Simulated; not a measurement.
**Trial structures of ZnTe2O3: starts and ends**

Theory: DFT PBE, scalar-relativistic, plane waves, PAW. All cells share a 420 eV cutoff and Γ-centred k meshes spaced at most about 0.3 Å⁻¹ (about 0.25 or finer for metals, 2π included). No spin polarisation in the final relaxations.

Each guess was relaxed in cell and atoms at zero pressure, within the symmetry of its start. Temperature and zero-point effects are left out. Coordination counts O or Te atoms around Zn (for each partner element, those within 1.25 times its shortest distance or 1.15 times the sum of covalent radii, where it is the nearest in units of that sum or under 1.3; a plus sign parts groups by distance over the sum of covalent radii; the shortest distance is added where it exceeds 1.18 times the sum of covalent radii).

```tsv
guess	made from	start group	V start (Å³/atom)	end group	V end (Å³/atom)	coordination at the end	gap on mesh (eV)	E over the lowest end (meV/atom)
1	RbAu3Se2 type	P-3m1	19.6	P-3m1	18.7	Zn 6 from 3.3 Å	0	23
2	random cell	P6/mmm	21.2	P6/mmm	17.4	Zn 12 from 3.9 Å	0	308
3	LaGa3Pd2 type	P6/mmm	17.5	P6/mmm	15.9	Zn 6 from 3.3 Å	0	245
4	random cell	I4/mmm	21.5	I4/mmm	18.2	Zn 2	0	138
5	ErGa2Cu3 type	Cmmm	16.9	?	?	?	?	?
6	Ce2Al3Fe type	R-3m	18.2	R-3m	14.9	Zn 14	0	0
7	random cell	P4/mmm	22.4	P4/mmm	18.0	Zn 2	0	282
```

Guess 5 as it starts:

```
Zn Te O
1.0
     2.67074   -4.49373    0.00000
     2.67074    4.49373    0.00000
     0.00000    0.00000    4.21359
Zn Te O
1 2 3
Cartesian
  2.6707 0.0000 0.0000
  1.3354 2.2469 2.1068
  1.3354 -2.2469 2.1068
  2.6707 3.0341 0.0000
  2.6707 -3.0341 0.0000
  0.0000 0.0000 2.1068
```

Problem. Predict the end of this guess and its energy over the lowest end.

Solution. It ends in space group Cmmm (No. 65), with a = 5.992 Å, b = 7.716 Å, c = 4.371 Å, 16.8 Å³/atom and no gap. It lies 142 meV/atom over the lowest end, within the noise of guess 4 and below guess 3. Counting O or Te atoms around Zn, this end has Zn 2+8 and the lowest (guess 6) has Zn 14. This end holds Te–Te chains (shortest 3.00 Å); in the lowest (guess 6) the shortest Te–Te distance is 3.14 Å, near bonding range too.

```
Zn Te O
1.0
     2.99609   -3.85815    0.00000
     2.99609    3.85815    0.00000
     0.00000    0.00000    4.37109
Zn Te O
1 2 3
Direct
  0.50000 0.50000 0.00000
  0.00000 0.50000 0.50000
  0.50000 0.00000 0.50000
  0.26710 0.73290 0.00000
  0.73290 0.26710 0.00000
  0.00000 0.00000 0.50000
```

Formation energies are uncorrected and refer to the elements' standard structures at the same level (O₂ as a molecule).

Problem. Is the lowest end bound against the elements?

Solution. Yes: its formation energy is −0.28 eV/atom. A negative formation energy is needed for stability but isn't enough: competing phases decide.

For metals, differences of a few meV/atom aren't resolved. Spin–orbit coupling, which can matter for Te, is left out. The reference form of Te is held partly by dispersion forces, which this level lacks. Cells relaxed within their symmetry can be saddle points. A lower structure may well exist outside this small set. Some candidate types were left out of the draw beforehand, so a known form may be missing.

Cost: 7 of the runs behind this (PBE cell relaxation; inputs of 6 atoms) needed 59 s to 4.4 min of wall time each (median 2.8 min), on one thread of Arm Neoverse V1. Launch command: `dft run input.yaml --threads 1 --pin off --max-ram 2560MiB --backend cpu --events-out ev --progress --plain --runs-dir out`. The hosts were shared, and the program was a development build.
